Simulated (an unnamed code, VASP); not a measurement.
## SiGe in VASP and in the unnamed code

```
CELL_PARAMETERS angstrom
3.92056 0.00000 0.00000
-1.96028 3.39531 0.00000
0.00000 0.00000 18.67644
ATOMIC_POSITIONS crystal
Si 0.33333 0.66667 0.27244
Si 0.00000 0.50000 0.51008
Ge 0.66667 0.33333 0.24095
Ge 0.33333 0.16667 0.47858
```

Alike in both runs: task single point; functional PBE; dispersion D3(BJ); k mesh 9 × 9 × 1; occupations gaussian, width 0.1 eV; no spin polarisation.

|  | VASP | unnamed code |
| --- | --- | --- |
| version | VASP 6.6.1 | unnamed code |
| potentials or method | VASP PAW PBE potentials, release 64 (Si, Ge_d) | scalar-relativistic, plane waves, PAW |
| plane-wave cutoff (eV) | 520 | 420 |
| valence electrons in the cell | 36 | 36 |

VASP gave:

```
gap on the k mesh at the Fermi level (eV) : 0.54
least direct gap on the mesh (eV)         : 0.55
rms of the force components (eV/Å)        : 0.053
```

Problem. What did the unnamed code give for the same quantities?

Solution. gap on the k mesh at the Fermi level (eV): 0.54; least direct gap on the mesh (eV): 0.55; rms of the force components (eV/Å): 0.056.

The functional is the same, so the differences come from potentials, cutoffs and numerics.

Run times:

|  | VASP | unnamed code |
| --- | --- | --- |
| wall time | not given | 6.7 s |
| run on | 1 core | 1 thread |
| processor | AMD EPYC 7R43 (Zen 3) | Intel Xeon 6975P-C (Granite Rapids) |
| launch command | `mpirun -np 1 vasp_std > vasp.out` | `dft run input.yaml --threads 1 --pin off --max-ram 3072MiB --backend cpu --events-out ev --progress --plain --runs-dir out` |

Each run was timed once on a host shared with other jobs, which can slow it. A run may also have computed things that aren't shown. The unnamed code was a development build.
